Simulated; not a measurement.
# LuPd3 (AuCu3 type): equation of state

Aim: the bulk modulus of LuPd3 (AuCu3 type) from energies at several volumes around the relaxed one.

Method: DFT PBE, scalar-relativistic, plane waves, PAW.

2 further runs of the same task are left out: 1 that didn't finish, 1 set aside as unsound or not needed.

### Step 1. The system as given

The structure is cubic, space group Pm-3m (No. 221). The conventional cell has a = 4.088 Å, b = 4.088 Å, c = 4.088 Å, α = 90.00°, β = 90.00°, γ = 90.00°. Around Lu (site symmetry m-3m) lie 12 Pd at 2.89 Å. Around Pd (site symmetry 4/mmm) lie 4 Lu at 2.89 Å and 8 Pd at 2.89 Å.

As a file:

```
Lu Pd
1.0
     4.08804    0.00000    0.00000
     0.00000    4.08804    0.00000
     0.00000    0.00000    4.08804
Lu Pd
1 3
Cartesian
  0.0000 0.0000 0.0000
  0.0000 2.0440 2.0440
  2.0440 2.0440 0.0000
  2.0440 0.0000 2.0440
```

This cell comes from an earlier session at PBE: 17.080 Å³/atom at 0.00 GPa, on a 8×8×8 mesh.

Volume factors to run: 0.980, 1.020, 0.960, 1.040, 1.070, 1.100, 0.945.

### Step 2. Scaling the volume by 0.980

input.yaml

```yaml
crystal:
  lattice:
    - [4.0606041184, 0.0, 0.0]
    - [0.0, 4.0606041184, 0.0]
    - [0.0, 0.0, 4.0606041184]
  atoms:
    - { symbol: Lu, position: [0.0, 0.0, 0.0] }
    - { symbol: Pd, position: [0.0, 0.5, 0.5] }
    - { symbol: Pd, position: [0.5, 0.5, 0.0] }
    - { symbol: Pd, position: [0.5, 0.0, 0.5] }
basis:
  ecutwfc: 420
  ecutrho_ratio: 4
kpoints:
  mp_grid: { grid: [8, 8, 8] }
hamiltonian:
  xc: pbe
scf:
  occupations: { method: gaussian, width: 0.05 }
output:
  forces: true
  stress: true
  eigenvalues: true
```

Started as:

```bash
$ dft run input.yaml --threads 2 --pin off --max-ram 2662MiB --backend cpu --events-out ev --progress --plain --runs-dir out
```

What it wrote (excerpt; [...] marks lines left out):

```text
Warning: RAYON_NUM_THREADS=2 ignored (pool sized by the plan → 2); use --threads N
[...]
Pseudopotentials: kind: paw
Pseudopotential: Lu, paw, valence charge 25, recommended cutoff 420 eV (normal), Lu.paw
Pseudopotential: Pd, paw, valence charge 18, recommended cutoff 420 eV (normal), Pd.paw
Functional definition: PBE
[...]
Crystal: 4 atoms, lattice volume = 66.953 Å³
Basis set: ecut = 420 eV, 1357 PW (Γ), exchange–correlation on 60×60×60 points (8 copies of the dense FFT grid, shifted against one another)
Bands: 48, of which v1, the nominal top of the filled ones, is band 40 counted from 1 (39 counted from 0)
Symmetry: 48 space group operations
Space group: Pm-3m (ITA 221), of the structure as read, at distance tolerance 4.1e-5 Å
k-points: 35 of 512
[...]
SCF iter   1: F=—  HF=-35654.488178 eV  |F-HF|=—  |Δ(HF+E_count)|=         —  Δρ=3.22e-3  dr2=6.35e-3  ethr=1.77e-3  ⟨swp⟩=6.7  Hψ=7083  notcnv=0  defer=1
[...]
SCF iter   7: F=-35654.482978 eV  HF=-35654.482978 eV  |F-HF|=4.62e-8  |Δ(HF+E_count)|=   1.96e-7  Δρ=6.91e-6  dr2=4.51e-8  ethr=1.27e-10  ⟨swp⟩=10.1  Hψ=10843  notcnv=0
[...]
SCF converged after 7 iterations
Free energy (F): -35654.482978 eV
[...]
E sigma→0 (E₀):  -35654.481539 eV
Entropy (-TS):   -0.002877 eV (-0.719 meV/atom)
Fermi energy:    18.875063 eV
[...]
--- Forces (eV/Å), atoms counted from 1 ---
  atom   1  Lu    -0.00000000     0.00000000     0.00000000
  atom   2  Pd     0.00000000     0.00000000    -0.00000000
  atom   3  Pd     0.00000000     0.00000000    -0.00000000
  atom   4  Pd     0.00000000    -0.00000000     0.00000000
[...]
--- Stress (GPa, compression-positive) ---
        2.862622       0.000000       0.000000
        0.000000       2.862622       0.000000
        0.000000       0.000000       2.862622
  P = ⅓ Tr σ = 2.8626 GPa (28.626 kbar)
--- Band table (eV; the first three rows and the last of 35) ---
[...]
```

Run time: 3.9 s. Hardware: 2 threads of Arm Neoverse V2, shared host; peak memory 0.39 GiB.

In short: volume 16.738 Å³/atom, pressure 2.86 GPa, metallic.

### Step 3. At 1.020 of the relaxed volume

input.yaml: that of step 2 with these lines changed.

```diff
@@ -2,5 +2,5 @@
   lattice:
-    - [4.0606041184, 0.0, 0.0]
-    - [0.0, 4.0606041184, 0.0]
-    - [0.0, 0.0, 4.0606041184]
+    - [4.1151153763, 0.0, 0.0]
+    - [0.0, 4.1151153763, 0.0]
+    - [0.0, 0.0, 4.1151153763]
   atoms:
```

Started as:

```bash
$ dft run input.yaml --threads 2 --pin off --max-ram 2662MiB --backend cpu --events-out ev --progress --plain --runs-dir out
```

What it wrote (excerpt; [...] marks lines left out):

```text
Warning: RAYON_NUM_THREADS=2 ignored (pool sized by the plan → 2); use --threads N
[...]
[... 4 set-up lines as earlier in the session ...]
[...]
Crystal: 4 atoms, lattice volume = 69.686 Å³
Basis set: ecut = 420 eV, 1357 PW (Γ), exchange–correlation on 60×60×60 points (8 copies of the dense FFT grid, shifted against one another)
Bands: 48, of which v1, the nominal top of the filled ones, is band 40 counted from 1 (39 counted from 0)
[... 2 set-up lines as earlier in the session ...]
k-points: 35 of 512
[...]
SCF iter   1: F=—  HF=-35654.489857 eV  |F-HF|=—  |Δ(HF+E_count)|=         —  Δρ=3.15e-3  dr2=6.98e-3  ethr=1.77e-3  ⟨swp⟩=6.7  Hψ=7058  notcnv=0  defer=2
[...]
SCF iter   7: F=-35654.483942 eV  HF=-35654.483942 eV  |F-HF|=2.25e-9  |Δ(HF+E_count)|=   4.18e-8  Δρ=3.78e-6  dr2=7.22e-9  ethr=1.27e-10  ⟨swp⟩=9.3  Hψ=9213  notcnv=0
[...]
SCF converged after 7 iterations
Free energy (F): -35654.483942 eV
[...]
E sigma→0 (E₀):  -35654.482356 eV
Entropy (-TS):   -0.003173 eV (-0.793 meV/atom)
Fermi energy:    17.949442 eV
[...]
--- Forces (eV/Å), atoms counted from 1 ---
  atom   1  Lu    -0.00000000    -0.00000000    -0.00000000
  atom   2  Pd     0.00000000     0.00000000     0.00000000
  atom   3  Pd     0.00000000    -0.00000000     0.00000000
  atom   4  Pd     0.00000000    -0.00000000     0.00000000
[...]
--- Stress (GPa, compression-positive) ---
       -2.528667       0.000000       0.000000
       -0.000000      -2.528667       0.000000
        0.000000       0.000000      -2.528667
  P = ⅓ Tr σ = -2.5287 GPa (-25.287 kbar)
--- Band table (eV; the first three rows and the last of 35) ---
[...]
```

Run time: 3.7 s. Hardware: 2 threads of Arm Neoverse V2, shared host; peak memory 0.4 GiB.

Result: volume 17.422 Å³/atom, pressure -2.53 GPa, no gap.

### Step 4. At 0.960 of the relaxed volume

input.yaml: that of step 3 with these lines changed.

```diff
@@ -2,5 +2,5 @@
   lattice:
-    - [4.1151153763, 0.0, 0.0]
-    - [0.0, 4.1151153763, 0.0]
-    - [0.0, 0.0, 4.1151153763]
+    - [4.0327908885, 0.0, 0.0]
+    - [0.0, 4.0327908885, 0.0]
+    - [0.0, 0.0, 4.0327908885]
   atoms:
```

Started as:

```bash
$ dft run input.yaml --threads 2 --pin off --max-ram 2662MiB --backend cpu --events-out ev --progress --plain --runs-dir out
```

What it wrote (excerpt; [...] marks lines left out):

```text
Warning: RAYON_NUM_THREADS=2 ignored (pool sized by the plan → 2); use --threads N
[...]
[... 4 set-up lines as earlier in the session ...]
[...]
Crystal: 4 atoms, lattice volume = 65.587 Å³
Basis set: ecut = 420 eV, 1309 PW (Γ), exchange–correlation on 54×54×54 points (8 copies of the dense FFT grid, shifted against one another)
Bands: 48, of which v1, the nominal top of the filled ones, is band 40 counted from 1 (39 counted from 0)
[... 1 set-up line as earlier in the session ...]
Space group: Pm-3m (ITA 221), of the structure as read, at distance tolerance 4.0e-5 Å
k-points: 35 of 512
[...]
SCF iter   1: F=—  HF=-35654.449377 eV  |F-HF|=—  |Δ(HF+E_count)|=         —  Δρ=3.23e-3  dr2=5.95e-3  ethr=1.77e-3  ⟨swp⟩=6.8  Hψ=7215  notcnv=0  defer=1
[...]
SCF iter   8: F=-35654.445087 eV  HF=-35654.445087 eV  |F-HF|=4.82e-9  |Δ(HF+E_count)|=   1.28e-8  Δρ=2.53e-6  dr2=2.83e-9  ethr=5.97e-11  ⟨swp⟩=5.3  Hψ=6867  notcnv=0
[...]
SCF converged after 8 iterations
Free energy (F): -35654.445087 eV
[...]
E sigma→0 (E₀):  -35654.443693 eV
Entropy (-TS):   -0.002787 eV (-0.697 meV/atom)
Fermi energy:    19.369670 eV
[...]
--- Forces (eV/Å), atoms counted from 1 ---
  atom   1  Lu     0.00000000     0.00000000     0.00000000
  atom   2  Pd     0.00000000    -0.00000000     0.00000000
  atom   3  Pd     0.00000000    -0.00000000    -0.00000000
  atom   4  Pd     0.00000000    -0.00000000     0.00000000
[...]
--- Stress (GPa, compression-positive) ---
        6.089270       0.000000       0.000000
        0.000000       6.089270       0.000000
        0.000000       0.000000       6.089270
  P = ⅓ Tr σ = 6.0893 GPa (60.893 kbar)
--- Band table (eV; the first three rows and the last of 35) ---
[...]
```

It took 4.4 s on 2 threads of Arm Neoverse V2, shared host; peak memory 0.39 GiB.

This gives: volume 16.397 Å³/atom, pressure 6.09 GPa, a metal on this mesh.

### Step 5. Scaling the volume by 1.040

input.yaml: that of step 4 with these lines changed.

```diff
@@ -2,5 +2,5 @@
   lattice:
-    - [4.0327908885, 0.0, 0.0]
-    - [0.0, 4.0327908885, 0.0]
-    - [0.0, 0.0, 4.0327908885]
+    - [4.1418376535, 0.0, 0.0]
+    - [0.0, 4.1418376535, 0.0]
+    - [0.0, 0.0, 4.1418376535]
   atoms:
@@ -23 +23,5 @@
   eigenvalues: true
+  write_density: true
+  write_potential: true
+  elf: true
+  volumetric_format: npy
```

Started as:

```bash
$ dft run input.yaml --threads 2 --pin off --max-ram 2662MiB --backend cpu --events-out ev --progress --plain --runs-dir out
```

What it wrote (excerpt; [...] marks lines left out):

```text
Warning: RAYON_NUM_THREADS=2 ignored (pool sized by the plan → 2); use --threads N
[...]
[... 4 set-up lines as earlier in the session ...]
[...]
Crystal: 4 atoms, lattice volume = 71.052 Å³
Basis set: ecut = 420 eV, 1357 PW (Γ), exchange–correlation on 60×60×60 points (8 copies of the dense FFT grid, shifted against one another)
Bands: 48, of which v1, the nominal top of the filled ones, is band 40 counted from 1 (39 counted from 0)
[... 2 set-up lines as earlier in the session ...]
k-points: 35 of 512
[...]
SCF iter   1: F=—  HF=-35654.458726 eV  |F-HF|=—  |Δ(HF+E_count)|=         —  Δρ=3.07e-3  dr2=6.95e-3  ethr=1.77e-3  ⟨swp⟩=7.0  Hψ=7033  notcnv=0  defer=2
[...]
SCF iter   7: F=-35654.452664 eV  HF=-35654.452664 eV  |F-HF|=4.38e-8  |Δ(HF+E_count)|=   5.05e-7  Δρ=5.77e-6  dr2=1.42e-8  ethr=1.27e-10  ⟨swp⟩=16.3  Hψ=18522  notcnv=0
[...]
SCF converged after 7 iterations
Free energy (F): -35654.452664 eV
[...]
E sigma→0 (E₀):  -35654.451005 eV
Entropy (-TS):   -0.003317 eV (-0.829 meV/atom)
Fermi energy:    17.517802 eV
[...]
--- Forces (eV/Å), atoms counted from 1 ---
  atom   1  Lu    -0.00000000     0.00000000     0.00000000
  atom   2  Pd     0.00000000     0.00000000     0.00000000
  atom   3  Pd     0.00000000     0.00000000    -0.00000000
  atom   4  Pd     0.00000000    -0.00000000     0.00000000
[...]
--- Stress (GPa, compression-positive) ---
       -4.762634      -0.000000       0.000000
       -0.000000      -4.762634       0.000000
        0.000000       0.000000      -4.762634
  P = ⅓ Tr σ = -4.7626 GPa (-47.626 kbar)
--- Band table (eV; the first three rows and the last of 35) ---
[...]
```

It took 5.6 s on 2 threads of Arm Neoverse V2, shared host; peak memory 0.41 GiB.

Result: volume 17.763 Å³/atom, pressure -4.76 GPa, metallic.

Density in a lattice plane of the grid's cell (edges 4.14 and 4.14 Å, at 0.000 of the third edge), which holds Lu and Pd.

Values in e/Å³, 12 rows by 12 columns:
```
23.56 12.34  2.66  0.38  0.14  0.13  0.12  0.13  0.14  0.38  2.66 12.34
 4.52  2.66  0.78  0.24  0.18  0.19  0.21  0.19  0.18  0.24  0.78  2.66
 0.51  0.38  0.24  0.21  0.31  0.51  0.64  0.51  0.31  0.21  0.24  0.38
 0.14  0.14  0.18  0.31  0.78  2.38  3.59  2.38  0.78  0.31  0.18  0.14
 0.11  0.13  0.19  0.51  2.38  8.36 11.07  8.36  2.38  0.51  0.19  0.13
 0.10  0.12  0.21  0.64  3.59 11.07 13.59 11.07  3.59  0.64  0.21  0.12
 0.11  0.13  0.19  0.51  2.38  8.36 11.07  8.36  2.38  0.51  0.19  0.13
 0.14  0.14  0.18  0.31  0.78  2.38  3.59  2.38  0.78  0.31  0.18  0.14
 0.51  0.38  0.24  0.21  0.31  0.51  0.64  0.51  0.31  0.21  0.24  0.38
 4.52  2.66  0.78  0.24  0.18  0.19  0.21  0.19  0.18  0.24  0.78  2.66
23.56 12.34  2.66  0.38  0.14  0.13  0.12  0.13  0.14  0.38  2.66 12.34
47.50 23.56  4.52  0.51  0.14  0.11  0.10  0.11  0.14  0.51  4.52 23.56
```
Columns run along the first of these edges and rows up along the second, over one cell in 12 and 12 even steps from the bottom left corner. Atoms in the plane (fractional): Lu at (0.00, 0.00), Pd at (0.50, 0.50).

ELF in the same plane.

Ten even steps from '0' (0.08) to '9' (0.87):
```
999985100011111000158999
999963100111111100136999
998641000111111100014689
665310001121112110001356
211000112222222221100011
000001122344444322110000
000011223455555432211000
111112234555555543221111
111112235543334553221111
111111245542224554211111
111112235543334553221111
111112234555555543221111
000011223455555432211000
000001122344444322110000
211000112222222221100011
665310001121112110001356
998641000111111100014689
999963100111111100136999
999985100011111000158999
999985200011111000258999
```
Columns run along the first of these edges and rows up along the second, over one cell in 24 and 20 even steps from the bottom left corner. Atoms in the plane (fractional): Lu at (0.00, 0.00), Pd at (0.50, 0.50).

Both are smooth fields of the valence electrons: close to the nuclei they are not physical.

### Step 6. Volume × 1.070

input.yaml: that of step 5 with these lines changed.

```diff
@@ -2,5 +2,5 @@
   lattice:
-    - [4.1418376535, 0.0, 0.0]
-    - [0.0, 4.1418376535, 0.0]
-    - [0.0, 0.0, 4.1418376535]
+    - [4.1812861006, 0.0, 0.0]
+    - [0.0, 4.1812861006, 0.0]
+    - [0.0, 0.0, 4.1812861006]
   atoms:
@@ -23,5 +23 @@
   eigenvalues: true
-  write_density: true
-  write_potential: true
-  elf: true
-  volumetric_format: npy
```

Started as:

```bash
$ dft run input.yaml --threads 2 --pin off --max-ram 2662MiB --backend cpu --events-out ev --progress --plain --runs-dir out
```

What it wrote (excerpt; [...] marks lines left out):

```text
Warning: RAYON_NUM_THREADS=2 ignored (pool sized by the plan → 2); use --threads N
[...]
[... 4 set-up lines as earlier in the session ...]
[...]
Crystal: 4 atoms, lattice volume = 73.102 Å³
Basis set: ecut = 420 eV, 1365 PW (Γ), exchange–correlation on 60×60×60 points (8 copies of the dense FFT grid, shifted against one another)
Bands: 48, of which v1, the nominal top of the filled ones, is band 40 counted from 1 (39 counted from 0)
[... 1 set-up line as earlier in the session ...]
Space group: Pm-3m (ITA 221), of the structure as read, at distance tolerance 4.2e-5 Å
k-points: 35 of 512
[...]
SCF iter   1: F=—  HF=-35654.379255 eV  |F-HF|=—  |Δ(HF+E_count)|=         —  Δρ=2.92e-3  dr2=6.56e-3  ethr=1.77e-3  ⟨swp⟩=6.8  Hψ=7020  notcnv=0  defer=5
[...]
SCF iter   8: F=-35654.372774 eV  HF=-35654.372774 eV  |F-HF|=7.73e-9  |Δ(HF+E_count)|=   1.23e-7  Δρ=2.23e-6  dr2=5.09e-9  ethr=9.96e-11  ⟨swp⟩=5.9  Hψ=7282  notcnv=0
[...]
SCF converged after 8 iterations
Free energy (F): -35654.372774 eV
[...]
E sigma→0 (E₀):  -35654.371152 eV
Entropy (-TS):   -0.003243 eV (-0.811 meV/atom)
Fermi energy:    16.904877 eV
[...]
--- Forces (eV/Å), atoms counted from 1 ---
  atom   1  Lu    -0.00000000     0.00000000     0.00000000
  atom   2  Pd     0.00000000     0.00000000    -0.00000000
  atom   3  Pd    -0.00000000     0.00000000    -0.00000000
  atom   4  Pd     0.00000000    -0.00000000     0.00000000
[...]
--- Stress (GPa, compression-positive) ---
       -7.636259       0.000000       0.000000
        0.000000      -7.636259       0.000000
       -0.000000       0.000000      -7.636259
  P = ⅓ Tr σ = -7.6363 GPa (-76.363 kbar)
--- Band table (eV; the first three rows and the last of 35) ---
[...]
```

It took 4.7 s on 2 threads of Arm Neoverse V2, shared host; peak memory 0.4 GiB.

Read off: volume 18.276 Å³/atom, pressure -7.64 GPa, no gap.

### Step 7. At 1.100 of the relaxed volume

input.yaml: that of step 6 with these lines changed.

```diff
@@ -2,5 +2,5 @@
   lattice:
-    - [4.1812861006, 0.0, 0.0]
-    - [0.0, 4.1812861006, 0.0]
-    - [0.0, 0.0, 4.1812861006]
+    - [4.2200039155, 0.0, 0.0]
+    - [0.0, 4.2200039155, 0.0]
+    - [0.0, 0.0, 4.2200039155]
   atoms:
```

Started as:

```bash
$ dft run input.yaml --threads 2 --pin off --max-ram 2662MiB --backend cpu --events-out ev --progress --plain --runs-dir out
```

What it wrote (excerpt; [...] marks lines left out):

```text
Warning: RAYON_NUM_THREADS=2 ignored (pool sized by the plan → 2); use --threads N
[...]
[... 4 set-up lines as earlier in the session ...]
[...]
Crystal: 4 atoms, lattice volume = 75.152 Å³
Basis set: ecut = 420 eV, 1419 PW (Γ), exchange–correlation on 60×60×60 points (8 copies of the dense FFT grid, shifted against one another)
Bands: 48, of which v1, the nominal top of the filled ones, is band 40 counted from 1 (39 counted from 0)
[... 2 set-up lines as earlier in the session ...]
k-points: 35 of 512
[...]
SCF iter   1: F=—  HF=-35654.265837 eV  |F-HF|=—  |Δ(HF+E_count)|=         —  Δρ=2.74e-3  dr2=6.02e-3  ethr=1.77e-3  ⟨swp⟩=6.5  Hψ=6883  notcnv=0  defer=3
[...]
SCF iter   8: F=-35654.259295 eV  HF=-35654.259295 eV  |F-HF|=1.35e-8  |Δ(HF+E_count)|=   2.82e-8  Δρ=2.28e-6  dr2=5.41e-9  ethr=1.11e-10  ⟨swp⟩=5.7  Hψ=6860  notcnv=0
[...]
SCF converged after 8 iterations
Free energy (F): -35654.259295 eV
[...]
E sigma→0 (E₀):  -35654.257766 eV
Entropy (-TS):   -0.003057 eV (-0.764 meV/atom)
Fermi energy:    16.326811 eV
[...]
--- Forces (eV/Å), atoms counted from 1 ---
  atom   1  Lu     0.00000000     0.00000000     0.00000000
  atom   2  Pd     0.00000000     0.00000000     0.00000000
  atom   3  Pd     0.00000000     0.00000000     0.00000000
  atom   4  Pd     0.00000000    -0.00000000    -0.00000000
[...]
--- Stress (GPa, compression-positive) ---
      -10.036524      -0.000000       0.000000
       -0.000000     -10.036524       0.000000
        0.000000       0.000000     -10.036524
  P = ⅓ Tr σ = -10.0365 GPa (-100.365 kbar)
--- Band table (eV; the first three rows and the last of 35) ---
[...]
```

It took 4.8 s on 2 threads of Arm Neoverse V2, shared host; peak memory 0.4 GiB.

This gives: volume 18.788 Å³/atom, pressure -10.04 GPa, metallic.

### Step 8. Scaling the volume by 0.945

input.yaml: that of step 7 with these lines changed.

```diff
@@ -2,5 +2,5 @@
   lattice:
-    - [4.2200039155, 0.0, 0.0]
-    - [0.0, 4.2200039155, 0.0]
-    - [0.0, 0.0, 4.2200039155]
+    - [4.0116764132, 0.0, 0.0]
+    - [0.0, 4.0116764132, 0.0]
+    - [0.0, 0.0, 4.0116764132]
   atoms:
```

Started as:

```bash
$ dft run input.yaml --threads 2 --pin off --max-ram 2662MiB --backend cpu --events-out ev --progress --plain --runs-dir out
```

What it wrote (excerpt; [...] marks lines left out):

```text
Warning: RAYON_NUM_THREADS=2 ignored (pool sized by the plan → 2); use --threads N
[...]
[... 4 set-up lines as earlier in the session ...]
[...]
Crystal: 4 atoms, lattice volume = 64.562 Å³
Basis set: ecut = 420 eV, 1237 PW (Γ), exchange–correlation on 54×54×54 points (8 copies of the dense FFT grid, shifted against one another)
Bands: 48, of which v1, the nominal top of the filled ones, is band 40 counted from 1 (39 counted from 0)
[... 2 set-up lines as earlier in the session ...]
k-points: 35 of 512
[...]
SCF iter   1: F=—  HF=-35654.402137 eV  |F-HF|=—  |Δ(HF+E_count)|=         —  Δρ=3.26e-3  dr2=5.78e-3  ethr=1.77e-3  ⟨swp⟩=6.9  Hψ=7250  notcnv=0  defer=2
[...]
SCF iter   8: F=-35654.397677 eV  HF=-35654.397677 eV  |F-HF|=3.92e-9  |Δ(HF+E_count)|=   8.04e-9  Δρ=2.41e-6  dr2=2.10e-9  ethr=5.34e-11  ⟨swp⟩=5.2  Hψ=6822  notcnv=0
[...]
SCF converged after 8 iterations
Free energy (F): -35654.397677 eV
[...]
E sigma→0 (E₀):  -35654.396322 eV
Entropy (-TS):   -0.002709 eV (-0.677 meV/atom)
Fermi energy:    19.755087 eV
[...]
--- Forces (eV/Å), atoms counted from 1 ---
  atom   1  Lu    -0.00000000     0.00000000     0.00000000
  atom   2  Pd     0.00000000    -0.00000000     0.00000000
  atom   3  Pd     0.00000000    -0.00000000     0.00000000
  atom   4  Pd     0.00000000    -0.00000000     0.00000000
[...]
--- Stress (GPa, compression-positive) ---
        8.775054       0.000000       0.000000
       -0.000000       8.775054       0.000000
        0.000000       0.000000       8.775054
  P = ⅓ Tr σ = 8.7751 GPa (87.751 kbar)
--- Band table (eV; the first three rows and the last of 35) ---
[...]
```

Run time: 4.3 s. Hardware: 2 threads of Arm Neoverse V2, shared host; peak memory 0.39 GiB.

Result: volume 16.141 Å³/atom, pressure 8.78 GPa, metallic.

### Step 9. The fit

Energies have the smearing extrapolated to zero and count from the lowest point.

```csv
volume (Å³/atom),energy (meV/atom),pressure (GPa),gap (eV)
16.141,24.28,8.78,metal
16.397,12.44,6.09,metal
16.738,2.98,2.86,metal
17.080,0.00,0.00,metal
17.422,2.77,-2.53,metal
17.763,10.61,-4.76,metal
18.276,30.57,-7.64,metal
18.788,58.92,-10.04,metal
```

volume (Å³/atom), energy (meV/atom) and a bar:
```
    16.14       24.3 ############
    16.40       12.4 ######
    16.74        3.0 ##
    17.08        0.0 
    17.42        2.8 #
    17.76       10.6 #####
    18.28       30.6 ################
    18.79       58.9 ##############################
```

### Step 10. Results

```
          quantity           value
                V0  17.079 Å³/atom
                B0         134 GPa
               B0′             5.2
scatter of the fit  0.005 meV/atom
```

A third-order Birch–Murnaghan fit puts the minimum at 17.08 Å³/atom with a bulk modulus of 134 GPa. One per cent of compression takes about 1.3 GPa. These are values at 0 K without zero-point motion. Spin–orbit coupling is left out, though the cell holds Lu; it splits the 4f levels.
